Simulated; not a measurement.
BiPbBrO2: reading a single point

```
Pb Bi Br O
1.0
    -5.79724    0.00000    0.00000
     0.00000   -5.74366    0.00000
     2.89862    0.00000    6.40045
Pb Bi Br O
2 2 2 4
Cartesian
  0.0000 -4.3077 4.9283
  -2.8986 -1.4359 1.4721
  0.0000 -4.3077 1.1521
  -2.8986 -1.4359 5.2484
  -2.8986 -4.3077 3.2002
  0.0000 -1.4359 3.2002
  -4.3479 0.0000 0.0000
  -1.4493 -2.8718 0.0000
  -1.4493 0.0000 0.0000
  -4.3479 -2.8718 0.0000
```

Method: r2SCAN, no spin polarisation; PAW, plane waves to 500 eV, 5×5×5 Γ-centred mesh, fermi-dirac occupations (width 0.1 eV), atoms fixed.

Problem. Give the Bader charges.

Solution. Bader charges in e: Bi +1.77, Pb +1.34, Br -0.71, O -1.20. In the mean Bi gives up most and O takes most.

Problem. Is there a gap, and of what kind?

Solution. The gap is 2.09 eV, indirect (the least direct gap found is 2.17 eV). A semilocal functional usually gives too small a gap.

Problem. Is it stable against the elements?

Solution. -1.26 eV an atom against the elements' usual phases (free molecules for gases, crystals otherwise, with no correction for O₂ or N₂), so it is bound against them; other compounds may still compete. Relaxing would lower it.

Problem. Which orbitals make up the band edges?

Solution. Within 0.7 eV of the edges, the states project mainly on O p (68 %) and Br p (15 %) below the gap and on Bi p (39 %) and Pb p (31 %) above it.

Origin: a known structure type with other elements, at an estimated volume, so it need not be a known compound. Caveats: no spin-orbit coupling, which can shift this gap by tenths of an eV; atoms or cell far from equilibrium.

Time and hardware: the run behind this (10 atoms in its input) took 3 min of wall time on one thread (processor not recorded). The program was a development build.
